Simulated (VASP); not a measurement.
Write the native input for VASP 6.6.1 that does the following.

```yaml
Task: electric field gradients
Functional: PBE
Potentials_or_basis: VASP PAW PBE potentials, release 64 (Zr_sv, O)
Cutoff: 520 eV
k_mesh: 4 × 4 × 4
Occupations: fermi-dirac, width 0.025 eV
Spin: no spin polarisation
Dipole_correction: no
Further_INCAR_settings: ALGO = Fast; EDIFF = 1e-08; NBANDS = 60
```

The structure of ZrO2 lies in POSCAR:

```
ZrO2
1.0
    5.2600000000      0.0000000000      0.0000000000
    0.0000000000      5.0680000000      0.0000000000
    0.0000000000      0.0000000000      5.0770000000
Zr O
4 8
Direct
    0.9689847542      0.7329413382      0.7535306187
    0.0310152458      0.2670586618      0.2535306187
    0.4689847542      0.2670586618      0.7535306187
    0.5310152458      0.7329413382      0.2535306187
    0.6314843328      0.9287076899      0.8894102066
    0.3685156672      0.0712923101      0.3894102066
    0.1314843328      0.0712923101      0.8894102066
    0.8685156672      0.9287076899      0.3894102066
    0.7671721581      0.4609681255      0.0010591747
    0.2328278419      0.5390318745      0.5010591747
    0.2671721581      0.5390318745      0.0010591747
    0.7328278419      0.4609681255      0.5010591747
```

Measurements of this composition are mostly on another form, of space group No. 14.

One way to write it, as run:

INCAR

```
SYSTEM = ZrO2
PREC = Accurate ; ENCUT = 520
EDIFF = 1E-8 ; ISMEAR = -1
SIGMA = 0.025 ; LREAL = .FALSE.
LASPH = .TRUE. ; NELM = 100
ALGO = Fast ; ISIF = 2
LWAVE = .FALSE. ; LCHARG = .FALSE.
GGA = PE ; LEFG = .TRUE.
NBANDS = 60
```

KPOINTS

```
Automatic mesh
0
G
  4 4 4
  0 0 0
```

Potentials or basis: VASP PAW PBE potentials, release 64 (Zr_sv, O).

Command:

```sh
$ cat potpaw_PBE.64/Zr_sv/POTCAR potpaw_PBE.64/O/POTCAR > POTCAR
$ mpirun -np 1 vasp_std > vasp.out
```

It gave:

The pressure is 5.9 GPa and the largest force is 0.021 eV/Å. The band gap on the k mesh is 3.90 eV, indirect (least direct gap 4.00 eV).

Wall time 13 min on 1 thread of Intel(R) Xeon(R) Platinum 8488C (Sapphire Rapids) (shared host), peak memory 0.34 GiB.
